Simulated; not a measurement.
The cell is a computed one, relaxed with DFT PBE, scalar-relativistic, plane waves, PAW, from a structure search; it needn't be the ground state.

```yaml
crystal:
  lattice:
    - [2.02690, 1.17023, 14.69767]
    - [-2.02690, 1.17023, 14.69767]
    - [0.00000, -2.34046, 14.69767]
  atoms:
    - { symbol: In, position: [0.18742, 0.18742, 0.18742] }
    - { symbol: In, position: [0.89554, 0.89554, 0.89554] }
    - { symbol: Ga, position: [0.38395, 0.38395, 0.38395] }
    - { symbol: Ga, position: [0.12637, 0.12637, 0.12637] }
    - { symbol: Ga, position: [0.64192, 0.64192, 0.64192] }
    - { symbol: As, position: [0.44034, 0.44034, 0.44034] }
    - { symbol: As, position: [0.69833, 0.69833, 0.69833] }
    - { symbol: As, position: [0.95601, 0.95601, 0.95601] }
```

Kinematic powder pattern with Cu Kα radiation (1.5418 Å), neutral-atom form factors and the Lorentz–polarisation factor, no thermal motion; peaks from 8° to 90° over 1 % of the strongest.

Question: What powder pattern does it give?

Answer: The strongest line lies at 26.65°.

| 2θ (°) | d (Å) | I (%) |
| --- | --- | --- |
| 12.04 | 7.349 | 1.1 |
| 18.11 | 4.899 | 1.6 |
| 24.22 | 3.674 | 15 |
| 25.45 | 3.500 | 1.9 |
| 26.65 | 3.345 | 100 |
| 30.18 | 2.961 | 2.7 |
| 30.41 | 2.939 | 8.5 |
| 32.60 | 2.747 | 3.3 |
| 33.94 | 2.641 | 4.1 |
| 36.69 | 2.450 | 1.8 |
| 36.85 | 2.439 | 7.5 |
| 38.40 | 2.344 | 5.6 |
| 41.66 | 2.168 | 26 |
| 43.08 | 2.100 | 1.2 |
| 43.38 | 2.086 | 7.4 |
| 44.71 | 2.027 | 44 |
| 46.93 | 1.936 | 10 |
| 48.78 | 1.867 | 12 |
| 51.49 | 1.775 | 11 |
| 52.81 | 1.734 | 15 |
| 54.54 | 1.683 | 1.6 |
| 55.03 | 1.669 | 9.2 |
| 59.16 | 1.562 | 2.5 |
| 59.27 | 1.559 | 1.8 |
| 60.37 | 1.533 | 1.4 |
| 62.76 | 1.480 | 7.6 |
| 63.83 | 1.458 | 2.1 |
| 64.05 | 1.454 | 2.2 |
| 66.83 | 1.400 | 3.5 |
| 68.30 | 1.373 | 4.1 |
| 68.99 | 1.361 | 1.9 |
| 71.58 | 1.318 | 6.4 |
| 71.63 | 1.317 | 12 |
| 74.63 | 1.272 | 1.4 |
| 77.20 | 1.236 | 1.6 |
| 78.17 | 1.223 | 1.3 |
| 80.31 | 1.196 | 7.4 |
| 80.77 | 1.190 | 1.2 |
| 81.11 | 1.186 | 6.2 |
| 81.48 | 1.181 | 2.2 |
| 82.41 | 1.170 | 7.1 |
| 84.02 | 1.152 | 3.7 |
| 85.39 | 1.137 | 4.5 |
| 87.48 | 1.115 | 2.4 |
| 88.47 | 1.105 | 3.7 |

One of the runs behind this, the PBE cell relaxation (8 atoms in its input), took 9.8 min (wall time) on one thread of Intel Xeon 6975P-C (Granite Rapids), with a peak memory of 1.9 GiB. Launch command: `dft run input.yaml --threads 1 --pin off --max-ram 2560MiB --backend cpu --events-out ev --progress --plain --runs-dir out`. The host was shared with other jobs. The program was a development build.
